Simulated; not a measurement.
# Gallium, alpha-Ga (Cmce): r²SCAN0 at the r²SCAN geometry

How do the levels change when part of the exchange is made exact, and what does it cost? Spin polarisation is left out. The cell comes from an earlier r²SCAN relaxation. Exact exchange is dear, so the k-mesh is coarse, and r²SCAN is run on the same mesh for comparison.

Computed with an electronic-structure code (DFT, plane waves (500 eV) with PBE-made PAW files, scalar-relativistic; functionals as named at each step, unless a step says otherwise).

**Experimental background.**

The phase meant is orthorhombic α-Ga, space group $Cmce$, stable at ambient pressure up to melting near $30\,^\circ\mathrm{C}$. All values come from reference works and serve as general checks, not fine tests.

The density of the solid is given as $5.91\ \mathrm{g\,cm^{-3}}$ [9], and the specific gravity at $20\,^\circ\mathrm{C}$ as $5.91$ [10]. The compressibility, $20\times10^{-13}\ \mathrm{cm^2\,dyn^{-1}}$ [11], corresponds to a bulk modulus of $50$ GPa, somewhat below the usual value of about $57$ GPa.

The cohesive energy is $64.8\ \mathrm{kcal\,mol^{-1}}$ [6]. The atomization enthalpy at $298.15$ K, $273.6\ \mathrm{kJ\,mol^{-1}}$ [5], is higher by between $2$ and $3\ \mathrm{kJ\,mol^{-1}}$ and includes thermal terms. The enthalpy of fusion, $80.12\ \mathrm{kJ\,kg^{-1}}$ [8], tests a model of the liquid as much as one of the crystal.

The Debye temperature is $325$ K [3]. The electronic specific heat coefficient is $0.60$ [3] or, for the normal state, $0.596\ \mathrm{mJ\,mol^{-1}\,K^{-2}}$ [7], the same within rounding. The superconducting transition is put at $1.08$ K [2], $1.083$ K [3] and $1.091$ K [4]; other forms of gallium, such as β-Ga and amorphous films, have transitions several kelvin higher.

Nuclear quadrupole resonance at $4.2$ K gives a $^{69}\mathrm{Ga}$ frequency of $11.3122$ MHz [1], a coupling $e^2Qq$ of $22.5$ MHz [1] and an asymmetry parameter of $17.9\,\%$ [1]. For spin $3/2$ the frequency follows from the other two, so these are not three independent tests. A computed field gradient must first be converted with the nuclear quadrupole moment, and only its magnitude compared.

The Ga $3d$ binding energy from X-ray photoemission is $18.5$ eV [12], on an older energy calibration. It is an electron removal energy, which a Kohn–Sham eigenvalue does not strictly represent.

Relative to a static calculation, zero-point motion lowers the cohesive energy by roughly $3\ \mathrm{kJ\,mol^{-1}}$, thermal expansion lowers the room-temperature density by roughly $1\,\%$, and electron–phonon coupling raises the electronic specific heat above its band value.

Sources

[1] a printed reference work, on nuclear quadrupole resonance data for metal compounds
[2] a printed reference work, on disorder dependence of superconducting transition temperatures
[3] a printed reference work, on magnetic transitions and superconducting properties of elements
[4] a printed reference work, on superconducting critical temperatures of elements and compounds
[5] a printed reference work, on atomization energies and heats of formation in teaching
[6] a printed reference work, on crystal bonding, cohesive energies and elasticity of elements
[7] a printed reference work, on thermodynamics and critical parameters of elemental superconductors
[8] a printed reference work, on heat storage materials for electronics cooling
[9] a printed reference work, on physical properties of inorganic compounds, iron to mercury
[10] a printed reference work, on cast iron grades and physical properties of metals
[11] a printed reference work, on pseudopotential theory of cohesion in simple metals
[12] a printed reference work, on photoelectron spectroscopy chemical shifts of metals and oxides

The runs below aren't set against these values.

## Step 1: The system as given

The structure is orthorhombic, space group Cmce (No. 64). Conventional cell: a = 4.464 Å, b = 7.586 Å, c = 4.535 Å, α = 90.00°, β = 90.00°, γ = 90.00°. Around Ga (site symmetry m) lie 7 Ga at 2.49 to 2.76 Å.

As a file:

```
CELL_PARAMETERS angstrom
2.23185 -3.79323 0.00000
2.23185 3.79323 0.00000
0.00000 0.00000 4.53464
ATOMIC_POSITIONS crystal
Ga 0.84423 0.15577 0.08558
Ga 0.65577 0.34423 0.58558
Ga 0.15577 0.84423 0.91442
Ga 0.34423 0.65577 0.41442
```

## Step 2: r²SCAN, coarse mesh

The run with r²SCAN.

Contents of input.yaml:

```yaml
crystal:
  lattice:
    - [2.2318503351, -3.7932284531, 0.0]
    - [2.2318503351, 3.7932284531, 0.0]
    - [0.0, 0.0, 4.534641038]
  atoms:
    - { symbol: Ga, position: [0.8442341898, 0.1557658102, 0.0855794274] }
    - { symbol: Ga, position: [0.6557658102, 0.3442341898, 0.5855794274] }
    - { symbol: Ga, position: [0.1557658102, 0.8442341898, 0.9144205726] }
    - { symbol: Ga, position: [0.3442341898, 0.6557658102, 0.4144205726] }
hamiltonian:
  xc: r2scan
  pseudopotentials:
    kind: paw
    paw:
      Ga: "pseudopotentials/Ga.paw"
basis:
  ecutwfc: 500
  fft_grid_basis: typed
kpoints:
  mp_grid: { grid: [4, 4, 4], shift: [0, 0, 0] }
magnetization:
  spin_polarized: false
scf:
  occupations: { method: fermi_dirac, width: 0.1 }
```

What it wrote, shortened:

```text
Warning: RAYON_NUM_THREADS=4 ignored (pool sized by the plan → 4); use --threads N
[...]
Pseudopotentials: kind: paw
Pseudopotential: Ga, paw, valence charge 13, recommended cutoff 500 eV (meta_gga), <dir>
Functional definition: r2SCAN
[...]
Crystal: 4 atoms, lattice volume = 76.780 Å³
Basis set: ecut = 500 eV, 1945 PW (Γ), exchange–correlation on 144×144×144 points (64 copies of the dense FFT grid, shifted against one another)
Bands: 30, of which v1, the nominal top of the filled ones, is band 26 counted from 1 (25 counted from 0)
Symmetry: 8 space group operations
Space group: Cmce (ITA 64), of the structure as read, at distance tolerance 4.3e-5 Å
k-points: 21 of 64
[...]
SCF iter   1: F=—  HF=-15161.140831 eV  |F-HF|=—  |Δ(HF+E_count)|=         —  Δρ=1.11e-2  dr2=3.74e-2  dr2_τ=4.90e-3  ethr=1.77e-3  ⟨swp⟩=5.4  Hψ=2438  notcnv=0
[...]
SCF iter   7: F=-15161.162850 eV  HF=-15161.162850 eV  |F-HF|=6.72e-9  |Δ(HF+E_count)|=   1.28e-7  Δρ=6.88e-6  dr2=4.55e-8  dr2_τ=1.70e-10  ethr=1.92e-10  ⟨swp⟩=3.0  Hψ=1702  notcnv=0
[...]
SCF converged after 7 iterations
Free energy (F): -15161.162850 eV
[...]
E sigma→0 (E₀):  -15161.147109 eV
Entropy (-TS):   -0.031483 eV (-7.871 meV/atom)
Fermi energy:    9.220973 eV
[...]
```

It took 1.2 s on 4 threads of an x86-64 CPU, shared host; peak memory 0.61 GiB.

## Step 3: r²SCAN0, coarse mesh

The run with r²SCAN0.

input.yaml, as its differences from that of step 2:

```diff
@@ -11,3 +11,3 @@
 hamiltonian:
-  xc: r2scan
+  xc: r2scan0
   pseudopotentials:
```

What it wrote, shortened:

```text
Warning: RAYON_NUM_THREADS=4 ignored (pool sized by the plan → 4); use --threads N
[...]
[... 2 set-up lines as earlier in the session ...]
Functional definition: r2SCAN0
[...]
Crystal: 4 atoms, lattice volume = 76.780 Å³
Basis set: ecut = 500 eV, 1945 PW (Γ), exchange–correlation on 144×144×144 points (64 copies of the dense FFT grid, shifted against one another)
Bands: 32, of which v1, the nominal top of the filled ones, is band 26 counted from 1 (25 counted from 0)
[... 2 set-up lines as earlier in the session ...]
k-points: 21 of 64
[...]
SCF iter   1: F=—  HF=-15161.146538 eV  |F-HF|=—  |Δ(HF+E_count)|=         —  Δρ=1.12e-2  dr2=3.85e-2  dr2_τ=4.88e-3  ethr=1.77e-3  ⟨swp⟩=6.9  Hψ=2797  notcnv=0
[...]
Frozen-core exchange: fock
[...]
Frozen-core exchange: fock
[...]
SCF iter   6: F=-15156.465463 eV  HF=-15156.465463 eV  |F-HF|=1.05e-8  |Δ(HF+E_count)|=   5.28e-7  Δρ=2.92e-6  dr2=1.40e-8  dr2_τ=4.64e-10  ethr=1.72e-11  ⟨swp⟩=3.7  Hψ=3659  notcnv=0  defer=4
[...]
hybrid outer 2: dexx = +2.022e-4 eV, tail = 7.52e-7 eV, Δε = 5.31e-2 eV (about 4.43e-3 eV left of the loop's levels)
hybrid SCF converged: 2 outer / 19 inner (+11 warm-up), last move |dexx| = 2.02e-4 eV, tail = 7.52e-7 eV
Stability not checked: this state was not tested for a lower state beside it, because the functional holds exact exchange (a hybrid, or Hartree-Fock), whose exchange loop this test does not read (fock_operator; see scf.lower_state_search)
Free energy (F): -15156.465466 eV
Frozen-core exchange: fock
[...]
E sigma→0 (E₀):  -15156.458167 eV
Entropy (-TS):   -0.014597 eV (-3.649 meV/atom)
Fermi energy:    9.060809 eV
[...]
--- Band table (eV; the first three rows and the last of 21) ---
[...]
  guard bands above this table: 3 of the run's 32 bands. The solve was not asked for them (output.publish_guard_bands: true or output.eigenvalues: true publishes all)
```

Run time: 14 s. Hardware: 4 threads of an x86-64 CPU, shared host; peak memory 2 GiB.

## Step 4: The functionals compared

| functional | gap on the mesh | Fermi energy (eV) | SCF cycles | exchange loops | CPU time |
| --- | --- | --- | --- | --- | --- |
| r²SCAN | none (levels filled in part) | 9.221 | 7 | - | 3.9 s |
| r²SCAN0 | none (levels filled in part) | 9.061 | 30 | 2 | 49 s |

## Step 5: Summary of results

```
                             quantity                         value
                          r²SCAN: gap  none (levels filled in part)
                         r²SCAN0: gap  none (levels filled in part)
  r²SCAN0: SCF cycles, exchange loops                         30, 2
r²SCAN0: CPU time over that of r²SCAN                            13
```

**Reading.** Both r²SCAN and r²SCAN0 leave levels filled in part. The hybrid took 13 times as much CPU time as r²SCAN on the same settings. The exchange operator of r²SCAN0 was renewed in 2 outer loops. The total energies in the logs cannot be compared from one functional to another.
